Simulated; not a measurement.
Every step of a relaxation of HfS

DFT, PBE, all-electron LAPW, non-relativistic; a Γ-centred 14×14×12 k mesh, Fermi–Dirac smearing of 0.05 eV, no spin polarisation. The run relaxes cell and atoms at a target pressure of 0 GPa.

Command: `dft run input.yaml --threads 2 --pin off --max-ram 5120MiB --backend cpu --events-out ev --progress --plain --runs-dir out` It took 3.5 min on 2 threads of Arm Neoverse V1, on a shared host, peak memory 0.66 GiB.

LAPW: all electrons, basis error target 0.5 meV/atom; forces are relaxed below 0.005 eV/Å.

Each step lists its free energy a cell above the last geometry, the pressure, the cell vectors (Å), and Cartesian positions (Å) with forces (eV/Å).

The first step:

```
step 1  dF = 31.70 meV  P = 6.58 GPa
  cell 3.3975 0.0000 0.0000  -1.6988 2.9424 0.0000  0.0000 0.0000 3.4525
  Hf 0.0000 0.0000 0.0000   0.0000 0.0000 0.0000
  S 1.6988 0.9808 1.7263   0.0000 0.0000 0.0000
```

The symmetry of the start is kept and no stability test is made, so the end need not be the stable phase.

Task: Where does the relaxation end, and by which steps?

Result: After 4 geometries, with conventional a, b, c = 3.464, 3.464, 3.470 Å, at 18.033 Å³/atom (+4.49 % against the start) in space group P-6m2, with a shortest distance of 2.648 Å. The further steps:
```
step 2  dF = 32.89 meV  P = -4.72 GPa  (not accepted)
  cell 3.5490 0.0000 0.0000  -1.7745 3.0735 0.0000  0.0000 0.0000 3.4410
  Hf 0.0000 0.0000 0.0000   0.0000 0.0000 0.0000
  S 1.7745 1.0245 1.7205   0.0000 0.0000 0.0000
step 3  dF = 0.17 meV  P = -0.37 GPa
  cell 3.4698 0.0000 0.0000  -1.7349 3.0050 0.0000  0.0000 0.0000 3.4683
  Hf 0.0000 0.0000 0.0000   0.0000 0.0000 0.0000
  S 1.7349 1.0016 1.7341   0.0000 0.0000 0.0000
step 4  dF = 0.00 meV  P = -0.02 GPa
  cell 3.4641 0.0000 0.0000  -1.7321 3.0000 0.0000  0.0000 0.0000 3.4704
  Hf 0.0000 0.0000 0.0000   0.0000 0.0000 0.0000
  S 1.7321 1.0000 1.7352   0.0000 0.0000 0.0000
step 5  dF = 0.00 meV  P = -0.02 GPa  (same geometry on a basis chosen anew; earlier energies don't compare to the last digit)
  cell 3.4641 0.0000 0.0000  -1.7321 3.0000 0.0000  0.0000 0.0000 3.4704
  Hf 0.0000 0.0000 0.0000   0.0000 0.0000 0.0000
  S 1.7321 1.0000 1.7352   0.0000 0.0000 0.0000
```
